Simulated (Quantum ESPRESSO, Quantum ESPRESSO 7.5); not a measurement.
## MgS, zinc blende or diamond type, strained in the (001) plane, stepped through biaxial strain in the plane

Aim: how the results for MgS, zinc blende or diamond type, strained in the (001) plane change with biaxial strain in the plane.

Program: Quantum ESPRESSO 7.5. Level of theory: plane-wave DFT, PBE, GBRV ultrasoft pseudopotentials. Results are calculated unless marked as measured.

The structure was built from a prototype and need not be the compound's stable phase.

### 1. Set-up

Symmetry: F-43m, No. 216, cubic system. The conventional cell has a = 5.700 Å, b = 5.700 Å, c = 5.700 Å, α = 90.00°, β = 90.00°, γ = 90.00°. Mg has 4 S at 2.47 Å nearest. S has 4 Mg at 2.47 Å nearest. Farther neighbours and most contacts between anions are not listed.

Set-up: The cubic cell is relaxed first; each member is held at its strain in the plane while the axis along [001] relaxes. pwcond (ikind = 0) gives the complex bands along [001] at three points across. Fixed occupations.

Members -2, -1, 0, 1 and 2 took the same steps and show in the table alone.

### 2. Relaxing cell and ions of the reference

The bulk crystal is relaxed in cell and atoms; the members are built on its lattice constants.

ref.vc.in reads:

```
&control
  prefix = 'ref.vc'
  outdir = './out'
  pseudo_dir = './pseudo'
  nstep = 40
  forc_conv_thr = 0.001
  calculation = 'vc-relax'
/
&system
  ibrav = 0
  nat = 4
  ntyp = 2
  ecutwfc = 50
  ecutrho = 250
  occupations = 'fixed'
/
&electrons
  conv_thr = 1e-10
  mixing_beta = 0.6
  electron_maxstep = 120
/
&ions
/
&cell
  press_conv_thr = 0.2
/
ATOMIC_SPECIES
  Mg  24.3050  mg_pbe_v1.4.uspp.F.UPF
  S   32.0600  s_pbe_v1.4.uspp.F.UPF
CELL_PARAMETERS angstrom
  4.03050865276332 0.00000000000000 0.00000000000000
  0.00000000000000 4.03050865276332 0.00000000000000
  0.00000000000000 0.00000000000000 5.70000000000000
ATOMIC_POSITIONS crystal
  Mg  0.000000000000 0.000000000000 0.000000000000
  S   0.500000000000 0.000000000000 0.250000000000
  Mg  0.500000000000 0.500000000000 0.500000000000
  S   0.000000000000 0.500000000000 0.750000000000
K_POINTS automatic
  6 6 6 0 0 0
```

Started as:

```sh
$ OMP_NUM_THREADS=1 mpirun -n 4 pw.x -nk 4 -in ref.vc.in > ref.vc.out
```

What it wrote:

```text
Program PWSCF v.7.5 starts
[citation notice left out]

     Parallel version (MPI & OpenMP), running on       4 processor cores
     Number of MPI processes:                 4
     Threads/MPI process:                     1

     MPI processes distributed on     1 nodes
[...]
Current dimensions of program PWSCF are:
     Max number of different atomic species (ntypx) = 10
     Max number of k-points (npk) =  40000
     Max angular momentum in pseudopotentials (lmaxx) =  4
     Found identity + ( -0.5000 -0.5000 -0.5000) symmetry
     This is a supercell, fractional translations are disabled
     Message from routine setup:
     using ibrav=0 with symmetry is DISCOURAGED, use correct ibrav instead

     K-points division:     npool     =       4
     Subspace diagonalization in iterative solution of the eigenvalue problem:
     a serial algorithm will be used

     G-vector sticks info
     --------------------
     sticks:   dense  smooth     PW     G-vecs:    dense   smooth      PW
     Sum        1153     933    277                41751    29925    4871

     Using Slab Decomposition

     bravais-lattice index     =            0
     lattice parameter (alat)  =       7.6166  a.u.
     unit-cell volume          =     624.8722 (a.u.)^3
     number of atoms/cell      =            4
     number of atomic types    =            2
     number of electrons       =        32.00
     number of Kohn-Sham states=           16
     kinetic-energy cutoff     =      50.0000  Ry
     charge density cutoff     =     250.0000  Ry
     scf convergence threshold =      1.0E-10
     mixing beta               =       0.6000
     number of iterations used =            8  plain     mixing
     energy convergence thresh.=      1.0E-04
     force convergence thresh. =      1.0E-03
     press convergence thresh. =      2.0E-01
     Exchange-correlation=  SLA  PW   PBX  PBC
                           (   1   4   3   4   0   0   0)
     nstep                     =           40

     celldm(1)=   7.616557  celldm(2)=   0.000000  celldm(3)=   0.000000
     celldm(4)=   0.000000  celldm(5)=   0.000000  celldm(6)=   0.000000

     crystal axes: (cart. coord. in units of alat)
               a(1) = (   1.000000   0.000000   0.000000 )
               a(2) = (   0.000000   1.000000   0.000000 )
               a(3) = (   0.000000   0.000000   1.414214 )

     reciprocal axes: (cart. coord. in units 2 pi/alat)
               b(1) = (  1.000000  0.000000  0.000000 )
               b(2) = (  0.000000  1.000000  0.000000 )
               b(3) = (  0.000000  0.000000  0.707107 )

     PseudoPot. # 1 for Mg read from file:
     ./pseudo/mg_pbe_v1.4.uspp.F.UPF
     Pseudo is Ultrasoft, Zval = 10.0
     Generated by new atomic code, or converted to UPF format
     Using radial grid of  821 points,  7 beta functions with:
                l(1) =   0
                l(2) =   0
                l(3) =   0
                l(4) =   1
                l(5) =   1
                l(6) =   2
                l(7) =   2
     Q(r) pseudized with  8 coefficients,  rinner =    1.200   1.200   1.200
                                                       1.200   1.200

     PseudoPot. # 2 for S  read from file:
     ./pseudo/s_pbe_v1.4.uspp.F.UPF
     Pseudo is Ultrasoft + core correction, Zval =  6.0
     Generated by new atomic code, or converted to UPF format
     Using radial grid of  907 points,  6 beta functions with:
                l(1) =   0
                l(2) =   0
                l(3) =   1
                l(4) =   1
                l(5) =   2
                l(6) =   2
     Q(r) pseudized with  8 coefficients,  rinner =    1.300   1.300   1.300
                                                       1.300   1.300

     atomic species   valence    mass     pseudopotential
     Mg               10.00    24.30500     Mg( 1.00)
     S                 6.00    32.06000     S ( 1.00)

      8 Sym. Ops. (no inversion) found

   Cartesian axes

     site n.     atom                  positions (alat units)
         1        Mg     tau(   1) = (   0.0000000   0.0000000   0.0000000  )
         2        S      tau(   2) = (   0.5000000   0.0000000   0.3535534  )
         3        Mg     tau(   3) = (   0.5000000   0.5000000   0.7071068  )
         4        S      tau(   4) = (   0.0000000   0.5000000   1.0606602  )

     number of k points=    40
                       cart. coord. in units 2pi/alat
        k(    1) = (   0.0000000   0.0000000   0.0000000), wk =   0.0092593
        k(    2) = (   0.0000000   0.0000000   0.1178511), wk =   0.0185185
        k(    3) = (   0.0000000   0.0000000   0.2357023), wk =   0.0185185
        k(    4) = (   0.0000000   0.0000000  -0.3535534), wk =   0.0092593
        k(    5) = (   0.0000000   0.1666667   0.0000000), wk =   0.0370370
        k(    6) = (   0.0000000   0.1666667   0.1178511), wk =   0.0740741
        k(    7) = (   0.0000000   0.1666667   0.2357023), wk =   0.0740741
        k(    8) = (   0.0000000   0.1666667  -0.3535534), wk =   0.0370370
        k(    9) = (   0.0000000   0.3333333   0.0000000), wk =   0.0370370
        k(   10) = (   0.0000000   0.3333333   0.1178511), wk =   0.0740741
[...]
k(   40) = (  -0.5000000  -0.5000000  -0.3535534), wk =   0.0092593

     Dense  grid:    41751 G-vectors     FFT dimensions: (  40,  40,  60)

     Smooth grid:    29925 G-vectors     FFT dimensions: (  36,  36,  50)

     Estimated max dynamical RAM per process >      81.42 MB

     Estimated total dynamical RAM >     295.08 MB

     Initial potential from superposition of free atoms

     starting charge      31.3995, renormalised to      32.0000
     Starting wfcs are   18 randomized atomic wfcs

     total cpu time spent up to now is        1.3 secs

     per-process dynamical memory:    65.2 Mb

     Self-consistent Calculation

     iteration #  1     ecut=    50.00 Ry     beta= 0.60
     Davidson diagonalization with overlap
     ethr =  1.00E-02,  avg # of iterations =  2.0

     total cpu time spent up to now is        2.2 secs

     total energy              =    -299.13368633 Ry
     estimated scf accuracy    <       0.41150474 Ry

     iteration #  2     ecut=    50.00 Ry     beta= 0.60
[...]
total energy              =    -299.25791484 Ry
     estimated scf accuracy    <       0.04440989 Ry

     iteration #  3     ecut=    50.00 Ry     beta= 0.60
[...]
total energy              =    -299.26249009 Ry
     estimated scf accuracy    <       0.00352646 Ry

[...]
new trust radius        =       0.0017942161 bohr
     new conv_thr            =            1.0E-12 Ry

     new unit-cell volume =    623.81183 a.u.^3 (    92.43938 Ang^3 )
     density =      2.02503 g/cm^3

CELL_PARAMETERS (angstrom)
   4.028292613  -0.000000000   0.000000000
  -0.000000000   4.028292613   0.000000000
   0.000000000   0.000000000   5.696590288

ATOMIC_POSITIONS (crystal)
Mg               0.0000000000        0.0000000000        0.0000000000
S                0.5000000000        0.0000000000        0.2500000259
Mg               0.5000000000        0.5000000000        0.5000000000
S                0.0000000000        0.5000000000        0.7499999741

[...]
NEW-OLD atomic charge density approx. for the potential
     New effective cutoffs (rho, wfc):  250.05   50.06

     total cpu time spent up to now is       24.8 secs

     per-process dynamical memory:    94.4 Mb

     Self-consistent Calculation

     iteration #  1     ecut=    50.00 Ry     beta= 0.60
     Davidson diagonalization with overlap
     ethr =  1.00E-06,  avg # of iterations =  2.0

     Threshold (ethr) on eigenvalues was too large:
     Diagonalizing with lowered threshold

     Davidson diagonalization with overlap
     ethr =  2.41E-10,  avg # of iterations =  4.3

     total cpu time spent up to now is       27.2 secs

     total energy              =    -299.26330937 Ry
     estimated scf accuracy    <       0.00000005 Ry

[...]
iteration #  7     ecut=    50.00 Ry     beta= 0.60
[...]
End of self-consistent calculation

[...]
highest occupied level (ev):     2.8612

!    total energy              =    -299.26330938 Ry
     estimated scf accuracy    <          7.2E-14 Ry

     The total energy is the sum of the following terms:
     one-electron contribution =    -230.74437146 Ry
     hartree contribution      =     116.07382468 Ry
     xc contribution           =     -50.87225484 Ry
     ewald contribution        =    -133.72050776 Ry

     convergence has been achieved in   7 iterations

     Forces acting on atoms (cartesian axes, Ry/au):

     atom    1 type  1   force =     0.00000000    0.00000000    0.00000000
     atom    2 type  2   force =     0.00000000    0.00000000   -0.00000005
     atom    3 type  1   force =     0.00000000    0.00000000    0.00000000
     atom    4 type  2   force =     0.00000000    0.00000000    0.00000005

     Total force =     0.000000     Total SCF correction =     0.000000

     Computing stress (Cartesian axis) and pressure

          total   stress  (Ry/bohr**3)                   (kbar)     P=       -0.41
  -0.00000257  -0.00000000   0.00000000           -0.38       -0.00        0.00
  -0.00000000  -0.00000257   0.00000000           -0.00       -0.38        0.00
   0.00000000   0.00000000  -0.00000315            0.00        0.00       -0.46

     Energy error            =      3.0E-06 Ry
     Gradient error          =      5.3E-08 Ry/Bohr
     Cell gradient error     =      4.6E-01 kbar

     number of scf cycles    =   3
     number of bfgs steps    =   2

     enthalpy           old  =    -299.2633064194 Ry
     enthalpy           new  =    -299.2633093768 Ry

     CASE: enthalpy          _new < enthalpy          _old

     new trust radius        =       0.0013409260 bohr
     new conv_thr            =            1.0E-12 Ry

     new unit-cell volume =    623.35566 a.u.^3 (    92.37178 Ang^3 )
     density =      2.02651 g/cm^3

CELL_PARAMETERS (angstrom)
   4.027360055  -0.000000000   0.000000000
  -0.000000000   4.027360055   0.000000000
   0.000000000   0.000000000   5.695061093

ATOMIC_POSITIONS (crystal)
Mg               0.0000000000        0.0000000000        0.0000000000
S                0.5000000000        0.0000000000        0.2500000115
Mg               0.5000000000        0.5000000000        0.5000000000
S                0.0000000000        0.5000000000        0.7499999885

[...]
NEW-OLD atomic charge density approx. for the potential
     New effective cutoffs (rho, wfc):  250.18   50.09

     total cpu time spent up to now is       34.8 secs

     per-process dynamical memory:    94.4 Mb

[...]
!    total energy              =    -299.26331002 Ry
[...]
Total force =     0.000000     Total SCF correction =     0.000000
[...]
Self-consistent Calculation

     iteration #  1     ecut=    50.00 Ry     beta= 0.60
     Davidson diagonalization with overlap
     ethr =  1.00E-06,  avg # of iterations =  7.6

     total cpu time spent up to now is       46.8 secs

     total energy              =    -299.16852433 Ry
     estimated scf accuracy    <       0.37173372 Ry

[...]
iteration # 12     ecut=    50.00 Ry     beta= 0.60
[...]
End of self-consistent calculation

          k = 0.0000 0.0000 0.0000 (  3705 PWs)   bands (ev):

   -70.9722 -70.9721 -37.7453 -37.7438 -37.7438 -37.7430 -37.7429 -37.7429
    -8.3412  -7.4716   0.1096   1.8611   1.8611   2.8669   2.8669   2.8671

          k = 0.0000 0.0000 0.1180 (  3736 PWs)   bands (ev):

   -70.9722 -70.9721 -37.7451 -37.7438 -37.7438 -37.7432 -37.7430 -37.7430
    -8.2901  -7.5387   0.2353   1.9176   1.9176   2.5258   2.7850   2.7850

          k = 0.0000 0.0000 0.2359 (  3724 PWs)   bands (ev):

   -70.9722 -70.9721 -37.7447 -37.7436 -37.7436 -37.7436 -37.7432 -37.7432
    -8.1460  -7.7141   0.5961   1.8384   2.0781   2.0781   2.5749   2.5749

          k = 0.0000 0.0000-0.3539 (  3752 PWs)   bands (ev):

   -70.9722 -70.9722 -37.7442 -37.7442 -37.7434 -37.7434 -37.7434 -37.7434
    -7.9378  -7.9378   1.1512   1.1512   2.3144   2.3144   2.3144   2.3144

          k = 0.0000 0.1668 0.0000 (  3709 PWs)   bands (ev):

   -70.9722 -70.9721 -37.7451 -37.7440 -37.7437 -37.7433 -37.7431 -37.7430
    -8.2412  -7.4720   0.2650   1.3884   1.9603   2.1529   2.6961   2.8488

          k = 0.0000 0.1668 0.1180 (  3723 PWs)   bands (ev):

   -70.9722 -70.9721 -37.7450 -37.7439 -37.7437 -37.7435 -37.7431 -37.7431
    -8.1946  -7.5293   0.3063   1.5309   1.8179   2.0119   2.7794   2.7797

[...]
highest occupied level (ev):     2.8671

!    total energy              =    -299.26330570 Ry
     estimated scf accuracy    <          5.0E-13 Ry

     The total energy is the sum of the following terms:
     one-electron contribution =    -230.69349018 Ry
     hartree contribution      =     116.05671271 Ry
     xc contribution           =     -50.87340937 Ry
     ewald contribution        =    -133.75311886 Ry

     convergence has been achieved in  12 iterations

     Forces acting on atoms (cartesian axes, Ry/au):

     atom    1 type  1   force =     0.00000000    0.00000000    0.00000000
     atom    2 type  2   force =     0.00000000    0.00000000   -0.00000002
     atom    3 type  1   force =     0.00000000    0.00000000    0.00000000
     atom    4 type  2   force =     0.00000000    0.00000000    0.00000002

     Total force =     0.000000     Total SCF correction =     0.000000
     SCF correction compared to forces is large: reduce conv_thr to get better values

     Computing stress (Cartesian axis) and pressure

          total   stress  (Ry/bohr**3)                   (kbar)     P=       -0.01
   0.00000013   0.00000000   0.00000000            0.02        0.00        0.00
   0.00000000   0.00000013   0.00000000            0.00        0.02        0.00
   0.00000000   0.00000000  -0.00000040            0.00        0.00       -0.06

[...]
=------------------------------------------------------------------------------=
   JOB DONE.
=------------------------------------------------------------------------------=
```

Run time: 62 s. Hardware: 4 MPI ranks of Arm Neoverse V1, shared host; peak memory 0.46 GiB.

Little changed from the start: no atom moved by 0.005 Å and no cell edge by 0.1 %.

 The last row is no step: it is a fresh SCF in the final cell with a new plane-wave basis, +0 meV from the row before.

This step gave:

| Item | Value |
| --- | --- |
| free energy | -4071.6847 eV |
| valence top, on the run's zero | 2.867 eV |

(Part 1 of 6 ends here.)

[Logs are printed without paths, hosts, clocks, repeated set-up lines and the standing remarks that a program may print on its own settings, such as how far it seeks lower states.]

[Hosts, paths, dates, database ids (printed as entryN), source tags and the programs' standing remarks are cut or masked in the printed files.]

[Maps of the electrostatic potential energy from the unnamed code leave out the sawtooth potential of an applied field or a dipole correction, so their vacuum need not be flat; planar profiles and work functions include it.]
